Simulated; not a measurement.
**5 guesses for GaSb4 and where they end**

Level of theory: DFT PBE, scalar-relativistic, plane waves, PAW. Settings: cutoff 420 eV, Γ-centred meshes spaced at most about 0.3 Å⁻¹, and about 0.25 Å⁻¹ or finer for metals (2π included), Gaussian smearing. No spin polarisation in the final relaxations.

Each guess was relaxed in cell and atoms at zero pressure, within the symmetry of its start. Temperature and zero-point effects are left out. Coordination counts Sb atoms around Ga (those within 1.25 times the shortest such distance or 1.15 times the sum of covalent radii, 1.27 where that leaves under three; a plus sign parts nearer from farther groups; the shortest distance is added where it exceeds 1.18 times the sum of covalent radii).

```
guess    made from  start group  V start (Å³/atom)  end group  V end (Å³/atom)  coordination at the end  gap on mesh (eV)  E over the lowest end (meV/atom)
    1   CrGa4 type        Im-3m               28.4          ?                ?                        ?                 ?                                 ?
    2    SnI4 type        P-43m               30.3      P-43m             30.4                     Ga 4                 0                               295
    3    VAu4 type         I4/m               25.0       I4/m             26.1        Ga 8+4 from 3.2 Å                 0                                77
    4    SnF4 type       I4/mmm               24.3     I4/mmm             28.0                     Ga 6                 0                                53
    5  random cell       P4/mmm               31.8     P4/mmm             30.0          Ga 8 from 3.1 Å                 0                                 0
```

Guess 1 as it starts:

```cif
data_structure
_symmetry_space_group_name_H-M 'P 1'
_symmetry_Int_Tables_number 1
_cell_length_a 5.6914
_cell_length_b 5.6914
_cell_length_c 5.6914
_cell_angle_alpha 109.471
_cell_angle_beta 109.471
_cell_angle_gamma 109.471
_cell_volume 141.92
loop_
_atom_site_label
_atom_site_type_symbol
_atom_site_fract_x
_atom_site_fract_y
_atom_site_fract_z
_atom_site_occupancy
Ga1 Ga 0.00000 0.00000 0.00000 1
Sb1 Sb 0.00000 0.00000 0.50000 1
Sb2 Sb 0.00000 0.50000 0.00000 1
Sb3 Sb 0.50000 0.00000 0.00000 1
Sb4 Sb 0.50000 0.50000 0.50000 1
```

Problem. Fill in the missing row: what does this guess relax into, and where does it rank?

Solution. It ends in space group Im-3m (No. 229), with a = 6.677 Å, 29.8 Å³/atom and no gap. It lies 111 meV/atom over the lowest end, above guess 3 and below guess 2. Counting Sb atoms around Ga, this end has Ga 8 and the lowest (guess 5) has Ga 8 from 3.1 Å. The lowest (guess 5) holds Sb–Sb pairs (shortest 2.95 Å); in this end the shortest Sb–Sb distance is 3.34 Å, near bonding range too.

```cif
data_structure
_symmetry_space_group_name_H-M 'P 1'
_symmetry_Int_Tables_number 1
_cell_length_a 5.7822
_cell_length_b 5.7822
_cell_length_c 5.7822
_cell_angle_alpha 109.471
_cell_angle_beta 109.471
_cell_angle_gamma 109.471
_cell_volume 148.82
loop_
_atom_site_label
_atom_site_type_symbol
_atom_site_fract_x
_atom_site_fract_y
_atom_site_fract_z
_atom_site_occupancy
Ga1 Ga 0.00000 0.00000 0.00000 1
Sb1 Sb 0.00000 0.00000 0.50000 1
Sb2 Sb 0.00000 0.50000 0.00000 1
Sb3 Sb 0.50000 0.00000 0.00000 1
Sb4 Sb 0.50000 0.50000 0.50000 1
```

The zero of energy is the elements' standard structures at the same level; no fitted shifts are applied.

Problem. Is the lowest end bound against the elements?

Solution. No: its formation energy is +0.12 eV/atom. It can't be a ground state, since the elements alone are lower.

Spin–orbit coupling, which can matter for Sb, is left out. Cells relaxed within their symmetry can be saddle points. A lower structure may well exist outside this small set. Some types were kept out of the candidates beforehand, so the set may lack a known form.

None of the five ends makes a case for GaSb4 as a compound. Even the lowest lies 0.12 eV/atom above the elements, and the real competitor is stricter still: zinc-blende GaSb is a stable compound, so a mixture of GaSb and antimony would lie lower yet. This fits the known chemistry of the system, in which gallium and antimony satisfy their valences at equal proportions through tetrahedral bonds.

The surplus antimony is probably the root of the difficulty. Unlike the halogen in SnI4 or SnF4, antimony needs about three bonds and cannot simply serve as a closed-shell ligand. The lowest end seems to meet part of this need through Sb–Sb pairs, at the cost of long, weak Ga–Sb contacts. Coordination number alone does not set the order: eightfold gallium occurs both in the lowest end and in one 111 meV/atom higher. Nor does packing, since the lowest and highest ends have nearly equal volumes. The absence of a gap suggests delocalised, incompletely saturated bonding rather than a valence-precise network.

Cost: 5 of the runs behind this (PBE cell relaxation; inputs of 5 atoms) took 1.9 to 37 min of wall time each (median 4.8 min), on one thread of Intel Xeon at 2.5 GHz (Skylake/Cascade Lake). Launch command: `dft run input.yaml --threads 1 --pin off --max-ram 2560MiB --backend cpu --events-out ev --progress --plain --runs-dir out`. The hosts were shared, and the program was a development build.
